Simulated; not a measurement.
## What a trial cell of Si₄C relaxes into

Theory: DFT PBE, scalar-relativistic, plane waves, PAW. Cutoff 420 eV, Gaussian smearing, Γ-centred meshes. Cell and atoms relax first on a coarse mesh, the cell is then made exact in the group found at 0.06 to 0.08 Å, and last on a converged mesh; the steps can't lower the symmetry of their start. No spin polarisation.

The guess for Si₄C was proposed by analogy with related compounds (I4_1/a, No. 88). Its size is a guess.

```yaml
crystal:
  lattice:
    - [-3.81000, 3.81000, 2.41000]
    - [3.81000, -3.81000, 2.41000]
    - [3.81000, 3.81000, -2.41000]
  atoms:
    - { symbol: Si, position: [0.40000, 0.80000, 0.20000] }
    - { symbol: Si, position: [0.20000, 0.40000, 0.60000] }
    - { symbol: Si, position: [0.15000, 0.05000, 0.70000] }
    - { symbol: Si, position: [0.60000, 0.20000, 0.80000] }
    - { symbol: Si, position: [0.55000, 0.85000, 0.90000] }
    - { symbol: Si, position: [0.80000, 0.60000, 0.40000] }
    - { symbol: Si, position: [0.35000, 0.45000, 0.30000] }
    - { symbol: Si, position: [0.95000, 0.65000, 0.10000] }
    - { symbol: C, position: [0.75000, 0.25000, 0.50000] }
    - { symbol: C, position: [0.00000, 0.00000, 0.00000] }
```

The zero of energy is the elements' standard structures at the same level; no fitted shifts are applied.

**Question.** What does it relax into?

**Answer.** The symmetry stays I4_1/a (No. 88). The volume per atom grows by 13.8 %, from 14.0 to 15.9 Å³. The shortest distance goes from 2.09 Å (Si–C and Si–Si) to 1.93 Å (Si–C). Conventional cell: a = 7.942 Å, c = 5.051 Å. Around Si lie 1 C at 1.93 Å and 3 Si at 2.34–2.42 Å; C has 4 Si at 1.93 Å.

```cif
data_structure
_symmetry_space_group_name_H-M 'P 1'
_symmetry_Int_Tables_number 1
_cell_length_a 6.1574
_cell_length_b 6.1574
_cell_length_c 6.1574
_cell_angle_alpha 99.683
_cell_angle_beta 99.683
_cell_angle_gamma 131.576
_cell_volume 159.28
loop_
_atom_site_label
_atom_site_type_symbol
_atom_site_fract_x
_atom_site_fract_y
_atom_site_fract_z
_atom_site_occupancy
Si1 Si 0.45168 0.85669 0.22836 1
Si2 Si 0.14331 0.37167 0.59499 1
Si3 Si 0.12167 0.02667 0.72836 1
Si4 Si 0.62833 0.22333 0.77164 1
Si5 Si 0.60669 0.87833 0.90501 1
Si6 Si 0.77667 0.54832 0.40501 1
Si7 Si 0.29832 0.39331 0.27164 1
Si8 Si 0.97333 0.70168 0.09499 1
C1 C 0.75000 0.25000 0.50000 1
C2 C 0.00000 0.00000 0.00000 1
```

**Question.** How does it come out in energy, and is it a metal?

**Answer.** The energy over the elements is +0.100 eV/atom and the gap on the 6×6×6 mesh of the 10-atom cell is 0.83 eV.

A positive value: parting into the elements would lower its energy.

The last run used Gaussian smearing of 0.02 eV. Kohn–Sham gaps at this level usually fall short of measured ones. The reference form of C is held partly by dispersion forces, which this level lacks. A later test with randomly moved atoms came back to the same energy, though modes that don't fit the test's cell weren't probed.

Cost: of two of the runs behind this (PBE cell relaxation; inputs of 10 atoms), the shorter took 42 s of wall time and the longer 52 s, on one thread of Intel Xeon at 2.7 GHz. Launch command: `dft run input.yaml --threads 1 --pin off --max-ram 2560MiB --backend cpu --events-out ev --progress --plain --runs-dir out`. The hosts were shared, so the times are rough. The program was a development build.
